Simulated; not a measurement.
Theory: DFT PBE, scalar-relativistic, plane waves, PAW. All cells share a 420 eV cutoff and Γ-centred k meshes spaced about 0.3 Å⁻¹ or finer (0.25 for metals, 2π included). These runs have no spin polarisation.

These are static total energies at zero pressure.

Compare these two cells of TiGeRu4, each relaxed at this level.

A.

```yaml
crystal:
  lattice:
    - [2.82258, 0.00000, 0.00000]
    - [-1.41129, 2.44442, 0.00000]
    - [0.00000, 0.00000, 12.57688]
  atoms:
    - { symbol: Ti, position: [0.00000, 0.00000, 0.50000] }
    - { symbol: Ge, position: [0.00000, 0.00000, 0.00000] }
    - { symbol: Ru, position: [0.66667, 0.33333, 0.15649] }
    - { symbol: Ru, position: [0.33333, 0.66667, 0.32749] }
    - { symbol: Ru, position: [0.33333, 0.66667, 0.67251] }
    - { symbol: Ru, position: [0.66667, 0.33333, 0.84351] }
```

B.

```yaml
crystal:
  lattice:
    - [4.32994, 0.00000, 0.00000]
    - [-2.16497, 3.74984, 0.00000]
    - [0.00000, 0.00000, 5.41578]
  atoms:
    - { symbol: Ti, position: [0.00000, 0.00000, 0.50000] }
    - { symbol: Ge, position: [0.00000, 0.00000, 0.00000] }
    - { symbol: Ru, position: [0.33333, 0.66667, 0.76394] }
    - { symbol: Ru, position: [0.66667, 0.33333, 0.76394] }
    - { symbol: Ru, position: [0.66667, 0.33333, 0.23606] }
    - { symbol: Ru, position: [0.33333, 0.66667, 0.23606] }
```

Question: Which is lower in energy, and by how much?

Answer: B is lower, by 83 meV/atom. A has space group P-6m2 (No. 187), 14.5 Å³/atom and no gap on its mesh; B has space group P6/mmm (No. 191), 14.7 Å³/atom and no gap. Counting Ru or Ti atoms around Ge (for each partner element, those within 1.25 times its shortest distance or 1.15 times the sum of covalent radii, where it is the nearest in units of that sum or under 1.3), A has Ge 6 and B has Ge 14. In A, Ti is surrounded by 6 Ru at 2.71 Å and 6 Ti at 2.82 Å; Ge has 6 Ru at 2.56 Å and 6 Ge at 2.82 Å; around Ru on its first site lie 3 Ge at 2.56 Å and 9 Ru at 2.70–2.82 Å; 1 more site not described. In B, Ti has 2 Ge at 2.71 Å and 12 Ru at 2.88 Å; Ge has 2 Ti at 2.71 Å and 12 Ru at 2.81 Å; Ru has 4 Ru at 2.50–2.56 Å, 3 Ge at 2.81 Å, 1 Ru at 2.86 Å and 3 Ti at 2.88 Å. Both come from trial cells of a structure search, whose lowest cell (Pmma, 14.3 Å³/atom) lies 64 meV/atom below the lower of the two.

Trial moments fell under 0.15 μB along the way in P-6m2 and P6/mmm; another start might hold them. Cells relaxed within their symmetry can be saddle points. Some types were kept out of the candidates beforehand, so the set may lack a known form.

Wall times, where recorded: PBE single point (2 runs, 6 atoms), 27 to 43 s each on one thread; PBE cell relaxation (3 runs, 6 to 12 atoms), 1.9 to 2.3 min each on 1 to 4 threads. They ran on Arm Neoverse V2. Launch command of the longest: `dft run input.yaml --threads 1 --pin off --max-ram 2560MiB --backend cpu --events-out ev --progress --plain --runs-dir out`. This isn't a like-for-like benchmark. The hosts were shared, so the times are rough. The program was a development build.
